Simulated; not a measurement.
Level: PBE0, no spin polarisation; 420 eV; 3×3×2 Γ-centred mesh; fermi-dirac occupations (width 0.0846 eV); the program, fixed geometry.

Computed maps in the lattice plane spanned by a (left to right, 4.20 Å, 13 points from zero) and b (bottom to top, 4.20 Å, 13 points from zero), 120° apart, at height 0.250 along c. The fields are smooth PAW ones with compensation charges, not the true ones near nuclei.

Valence density. Digits on a logarithmic scale: 0 up to 0.03 e/Å³, each further digit a factor of 1.6, 9 from 1.3 e/Å³ up:
```
1235677765321
2356777765322
4567767765433
5677337765444
6776367765665
6777777668986
6777776799997
6666666999996
5555558999985
4334469999954
2223468998543
1123456765432
1124566665421
```

ELF. Ten even steps from '0' (0.00) to '9' (0.87):
```
0136899986310
1368988986310
3688303886322
5893003985323
6980008962222
6983389612221
6998996124421
6888861269621
5666522499422
3333322464223
1112222222222
0002321112320
0013566665310
```

**Question.** The cell is SrCuP. Which atoms lie within 0.2 Å of this plane, and where (fractions of a and b)?

**Answer.** P at (0.33, 0.67), Cu at (0.67, 0.33). The whole cell:
```yaml
crystal:
  lattice:
    - [4.20122, 0.00000, 0.00000]
    - [-2.10061, 3.63837, 0.00000]
    - [0.00000, 0.00000, 7.84216]
  atoms:
    - { symbol: P, position: [0.33330, 0.66670, 0.25000] }
    - { symbol: P, position: [0.66660, 0.33330, 0.75000] }
    - { symbol: Sr, position: [0.00000, 0.00000, 0.00000] }
    - { symbol: Sr, position: [0.00000, 0.00000, 0.50000] }
    - { symbol: Cu, position: [0.33330, 0.66670, 0.75000] }
    - { symbol: Cu, position: [0.66660, 0.33330, 0.25000] }
```

Origin: a known structure type with other elements, at an estimated volume, so it need not be a known compound. Caveats: hybrid functional on a coarse k mesh.

Cost: the run behind this (6 atoms in its input) needed 30 s (wall time) on 2 threads (processor not recorded). The program was a development build.
